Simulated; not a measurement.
Level of theory: DFT PBE, scalar-relativistic, plane waves, PAW. Several structures of InGe3S2 were relaxed, and the powder pattern of one of them was computed from 10° to 70° in 2θ (λ = 1.5406 Å; lines under 1 % are left out).

Cu Kα1 powder pattern (kinematic, no thermal factors).
```tsv
2θ (°)	relative intensity
23.64	1
27.13	19
28.43	68
31.43	100
36.29	94
39.70	22
47.94	3
48.38	17
48.75	31
54.13	28
55.95	32
56.34	4
58.84	33
63.94	14
65.60	12
```

Problem. Which structure gives it?
A. Space group P6/mmm (No. 191), hexagonal, a = 6.568 Å, c = 3.760 Å. In is surrounded by 2 In at 3.76 Å, 12 Ge at 3.78 Å and 6 S at 3.79 Å; Ge has 4 S at 2.67 Å, 4 Ge at 3.28 Å, 2 Ge at 3.76 Å and 4 In at 3.78 Å; around S lie 6 Ge at 2.67 Å, 5 S at 3.76–3.79 Å and 3 In at 3.79 Å.
B. Space group I4/mmm (No. 139), tetragonal, a = 5.543 Å, c = 9.631 Å. Around In lie 4 Ge at 2.77 Å; around Ge on a site of symmetry mmm lie 2 S at 2.41 Å, 2 Ge at 2.77 Å and 2 In at 2.77 Å; S is surrounded by 2 Ge at 2.41 Å; 1 more site not described.
C. Space group Cmmm (No. 65), orthorhombic, a = 7.498 Å, b = 9.975 Å, c = 3.719 Å. Around In lie 2 Ge at 2.83 Å; around Ge on a site of symmetry m2m lie 4 S at 2.66 Å, 1 In at 2.83 Å and 2 Ge at 2.85 Å; S is surrounded by 4 Ge at 2.66 Å and 2 Ge at 3.12 Å; 1 more site not described.

Solution. A. Its strongest line, at 2θ = 31.43°, has d = λ/(2 sin θ) = 2.844 Å and is the (2 0 0) reflection of the conventional P6/mmm cell with a = 6.568 Å, c = 3.760 Å. The others have their strongest lines at 32.3° (B); 38.2° (C).

The cells needn't be stable.
